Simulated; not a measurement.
## Sc₂InSb₃ under compression: one row to predict

The cell was found from a proposed guess, not taken from experiment.

Computed with an electronic-structure code, DFT PBE, scalar-relativistic, plane waves, PAW. Cutoff 420 eV, Γ-centred 10×10×10 mesh (6-atom cell), Gaussian smearing of 0.10 eV, no spin polarisation.

```
Sc In Sb
1.0
    -2.09162    2.09162    9.31331
     2.09162   -2.09162    9.31331
     2.09162    2.09162   -9.31331
Sc In Sb
2 1 3
Direct
  0.66796 0.66796 0.00000
  0.33204 0.33204 0.00000
  0.00000 0.00000 0.00000
  0.82769 0.82769 0.00000
  0.17231 0.17231 0.00000
  0.50000 0.50000 0.00000
```

The cell was set to several volumes, with shape and atoms relaxed at each where symmetry leaves them free. Pressure is positive in compression, and energies count from the lowest row. No row has a gap on its mesh.

| row | V (Å³/atom) | P (GPa) | ΔE (meV/atom) |
| --- | --- | --- | --- |
| 1 | 23.904 | 9.37 | 84.2 |
| 2 | 24.718 | 6.40 | 44.4 |
| 3 | 25.533 | ? | ? |
| 4 | 26.348 | 1.76 | 4.3 |
| 5 | 27.163 | -0.02 | 0.0 |
| 6 | 27.978 | -1.55 | 4.1 |
| 7 | 28.793 | -2.83 | 15.2 |
| 8 | 29.879 | -4.20 | 39.1 |

Task: Find B = −V·ΔP/ΔV from rows 4 and 6 and from rows 1 and 2, and from the two its slope B′ and its value B0 at zero pressure.

Result: Rows 4 and 6 give −(26.348 + 27.978)/2 × (-1.55 − (1.76))/(27.978 − 26.348) = 55.2 GPa at a mean pressure of 0.10 GPa. Rows 1 and 2 give −(23.904 + 24.718)/2 × (6.40 − (9.37))/(24.718 − 23.904) = 88.7 GPa at a mean pressure of 7.88 GPa. So B′ = (88.7 − 55.2)/(7.88 − (0.10)) = 4.31 and B0 = 55.2 − 4.31 × (0.10) = 54.8 GPa. A third-order Birch–Murnaghan fit to all the energies gives B0 = 54.7 GPa and B′ = 4.6.

Task: Estimate the pressure and energy of row 3.

Result: From row 5, V0 = 27.163 × (1 + (-0.02)/54.8) = 27.153 Å³/atom. Murnaghan's form P = (B0/B′)·[(V0/V)^B′ − 1] gives (54.8/4.31) × [(27.153/25.533)^4.31 − 1] = 3.86 GPa; the computed pressure is 3.88 GPa, so the estimate is off by -0.02 GPa. The work of compression from row 4, with the mean of the two pressures, gives ΔE = 4.3 + (3.86 + 1.76)/2 × (26.348 − 25.533)/160.2 × 1000 = 18.6 meV/atom (1 eV/Å³ = 160.2 GPa); the computed value is 18.5 meV/atom.

Spin–orbit coupling, which can matter for Sb, is left out. All volumes keep the k mesh of the relaxed cell. Symmetry constrained the relaxation, so the result can be a saddle point.

Wall times with 6 atoms in the input, where recorded: PBE cell relaxation (2 runs), 63 s to 3.7 min each; PBE fixed-volume relaxation (7 runs), 3.2 to 4.1 min each. They ran on one thread of Arm Neoverse V2. Launch command: `dft run input.yaml --threads 1 --pin off --max-ram 2560MiB --backend cpu --events-out ev --progress --plain --runs-dir out`. Each time covers all that its run computed. The hosts were shared with other jobs. The program was a development build.
